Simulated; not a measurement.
**Structure optimisation: antimony, fcc**

All numbers below come from an electronic-structure code, DFT, LDA (PW92), plane waves (420 eV) with PAW, scalar-relativistic. (PAW data from PBE, frozen cores regenerated.)

k-point mesh 11×11×11, Fermi-Dirac smearing 0.1 eV, no spin polarisation. Cell and atoms relax.

Starting structure:

```yaml
crystal:
  lattice:
    - [0.0, 2.3864604735, 2.3864604735]
    - [2.3864604735, 0.0, 2.3864604735]
    - [2.3864604735, 2.3864604735, 0.0]
  atoms:
    - { symbol: Sb, position: [0.0, 0.0, 0.0] }
hamiltonian:
  xc: lda
  pseudopotentials:
    kind: paw
    paw:
      Sb: "pseudopotentials/Sb.paw"
basis:
  ecutwfc: 420
  fft_grid_basis: typed
kpoints:
  mp_grid: { grid: [11, 11, 11], shift: [0, 0, 0] }
magnetization:
  spin_polarized: false
scf:
  occupations: { method: fermi_dirac, width: 0.1 }
relax:
  max_steps: 60
  f_tol: 0.01
  cell: {}
```

Problem. What cell does the relaxation end in?

Solution. Fm-3m with a = 4.685 Å; 25.71 Å³ per atom against 27.18 at the start (-5.4 %).

Problem. How much energy does the relaxation gain?

Solution. 17.1 meV per atom.

The run behind this took 2.4 s (wall time) on 2 threads (processor not recorded). The program was a development build.
